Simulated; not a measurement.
Input and output of a single-point calculation on an ordered 4-atom cell of AlGaP2 on the zincblende lattice (R3m) (a PAW code, PBE). The cell was relaxed with r2SCAN and then strained (isotropic -3.59 % on every length), with the atoms relaxed again with r2SCAN; k points keep the names of the unstrained zone.

```yaml
crystal:
  lattice:
    - [1.8631685077, 1.0757008395, 6.0847542883]
    - [-1.8631685077, 1.0757008395, 6.0847542883]
    - [0.0, -2.1514016789, 6.0847542883]
  atoms:
    - { symbol: Al, position: [1.0001033032, 0.0001033032, 0.0001033032] }
    - { symbol: Ga, position: [0.4999727017, 0.4999727017, 0.4999727017] }
    - { symbol: P, position: [0.375012671, 0.375012671, 0.375012671] }
    - { symbol: P, position: [0.8749113241, 0.8749113241, 0.8749113241] }
kpoints:
  mp_grid: { grid: [8, 8, 8] }
  band_path:
    path:
      - [0.0, 0.0, 0.0]
      - [-0.5, -0.5, -0.5]
      - [-0.5, -0.1875022501, -0.8124977499]
      - [-0.1875022501, 0.1875022501, -0.5]
      - [0.0, 0.0, -0.5]
      - [0.0, 0.343751125, -0.343751125]
      - [-0.343751125, 0.0, -0.656248875]
      - [-0.5, 0.0, -0.5]
    npoints: 1
hamiltonian:
  xc: pbe
scf:
  occupations: { method: fermi_dirac, width: 0.02 }
  n_extra_bands: 5
output:
  forces: true
  stress: true
  eigenvalues: true
```

Some lines of the output have been replaced by numbered gaps.
```
scf.n_extra_bands = 5 over 13 filled bands (N_el = 26.0): the run solves 18 bands
Functional definition: PBE
Crystal: 4 atoms, lattice volume = 73.171 Å³
Basis set: ecut = 420 eV, 1443 PW (Γ), FFT grids on a1−a3, a2−a3, a3
Symmetry: 6 space group operations
Space group: R3m (ITA 160)
k-points: 65 of 512 (time reversal used)
SCF converged after 7 iterations
Free energy (F): -5833.588276 eV
[1]
--- Forces (eV/Å), atoms counted from 1 ---
  atom   1  Al      0.00000      0.00000    -0.02081
  atom   2  Ga      0.00000      0.00000      0.01759
  atom   3  P       0.00000      0.00000    -0.06583
  atom   4  P       0.00000      0.00000      0.06903
--- Stress (GPa, compression-positive) ---
       14.055249       0.000000       0.000000
        0.000000      14.055249       0.000000
        0.000000       0.000000      14.016687
  P = ⅓ Tr σ = 14.0424 GPa (140.424 kbar)
--- Band table (eV; the first three rows and the last of 65) ---
[2]
```

The rows of the band table are 0: (0, 0, 0) = Γ, 1: (0, 0, 1/8), 2: (0, 0, 1/4), 64: (-1/2, -1/2, -1/2) = T.

Task: Give the withheld lines. They hold the Fermi energy and the band table.

Result:
```
[1]
Fermi energy:    7.972491 eV
[2]
  k-point 0: bands = […, 0.6423, 6.2113, 6.2113, 7.2656, 7.2925, 7.2925, 9.6629, 10.9919, 11.5355, 11.5355, …]
  k-point 1: bands = […, 0.8097, 5.1115, 5.9937, 6.1001, 6.8910, 7.0086, 10.4419, 11.2563, 11.5112, 11.9485, …]
  k-point 2: bands = […, 1.1915, 3.4653, 4.2440, 5.5726, 6.1633, 6.2574, 10.1580, 10.7623, 12.0401, 13.1132, …]
  k-point 64: bands = […, 3.2287, 3.8448, 6.4775, 6.4775, 6.8358, 6.8358, 10.0826, 10.7018, 12.2340, 12.2340, …]
```
The trailing digits, and the zero of the energies, depend on the potentials and thresholds.

PBE gives an indirect gap of 1.36 eV, from Γ to F; the least direct gap is 2.37 eV at Γ. Edges are sought over the mesh and the listed points. With the atoms held, the mean pressure is +14.04 GPa (compression positive). The largest force is 0.07 eV/Å.

Values at 0 K without nuclear motion; spin polarisation is off, and the phase may be a hypothetical one.

The PBE single point behind this (4 atoms in its input) took 3.4 s on 4 threads (processor not recorded). The program was a development build.
